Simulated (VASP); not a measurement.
# Cu: RPA pressure from two volumes

Cu, Fm-3m (no. 225), 1 atom in the cell. PBE, RPA total energies; PAW potentials Cu_GW (PBE set).

Long-wave limit: left out; k mesh of the exchange step: 8 × 8 × 8; Volumes (share of the given one): 0.97, 1.03.

## Input

INCAR.step1:
```
ISMEAR = 0
SIGMA = 0.1
EDIFF = 1E-8
PREC = Accurate
LASPH = T
LREAL = F
LCHARG = F
ENCUT = 500
GGA = PE
LWAVE = T
ALGO = Normal
KPAR = 4
```

INCAR.step2:
```
ISMEAR = 0
SIGMA = 0.1
EDIFF = 1E-8
PREC = Accurate
LASPH = T
LREAL = F
LCHARG = F
ENCUT = 500
GGA = PE
ALGO = Eigenval
NELM = 1
LWAVE = F
PRECFOCK = Fast
LHFCALC = T
AEXX = 1.0
ALDAC = 0.0
AGGAC = 0.0
KPAR = 4
```

INCAR.step3:
```
ISMEAR = 0
SIGMA = 0.1
EDIFF = 1E-8
PREC = Accurate
LASPH = T
LREAL = F
LCHARG = F
ENCUT = 500
GGA = PE
ALGO = ACFDT
NOMEGA = 16
LWAVE = F
PRECFOCK = Fast
```

KPOINTS.step1:
```
k-points
0
Gamma
  8 8 8
```

KPOINTS.step3:
```
Automatic mesh
0
Gamma
  6 6 6
  0 0 0
```

POSCAR.step1:
```
Cu
1.0
    0.0000000000      1.7892411759      1.7892411759
    1.7892411759      0.0000000000      1.7892411759
    1.7892411759      1.7892411759      0.0000000000
Cu
1
Direct
    0.0000000000      0.0000000000      0.0000000000
```

POSCAR.step4:
```
Cu
1.0
    0.0000000000      1.8253972035      1.8253972035
    1.8253972035      0.0000000000      1.8253972035
    1.8253972035      1.8253972035      0.0000000000
Cu
1
Direct
    0.0000000000      0.0000000000      0.0000000000
```

Commands (each step's output is kept before the next begins):
```
cat potpaw_PBE.64/Cu_GW/POTCAR > POTCAR
cp INCAR.step1 INCAR
cp KPOINTS.step1 KPOINTS
cp POSCAR.step1 POSCAR
mpirun -np 4 vasp_std > vasp.out
cp INCAR.step2 INCAR
mpirun -np 4 vasp_std > vasp.out
rm WAVECAR CHG
cp INCAR.step3 INCAR
cp KPOINTS.step3 KPOINTS
mpirun -np 4 vasp_std > vasp.out
rm WAVECAR CHG
cp INCAR.step1 INCAR
cp KPOINTS.step1 KPOINTS
cp POSCAR.step4 POSCAR
mpirun -np 4 vasp_std > vasp.out
cp INCAR.step2 INCAR
mpirun -np 4 vasp_std > vasp.out
rm WAVECAR CHG
cp INCAR.step3 INCAR
cp KPOINTS.step3 KPOINTS
mpirun -np 4 vasp_std > vasp.out
```

## Result

- RPA pressure (GPa): -2.8
- Volumes (Å³/atom): 11.456, 12.165
- Energy, smaller less larger volume (meV/atom): -12.5
- Pressure with exact exchange and no correlation (GPa): 20.3
- Pressure from correlation alone (GPa): -23.1
- Pressure in PBE (GPa): 2.9

The pressure is the energy difference between the two volumes (0.97 and 1.03 of the given one) over their difference.

VASP 6.6.1 took 2518 s on 4 cores (AMD EPYC 7571), a shared host.
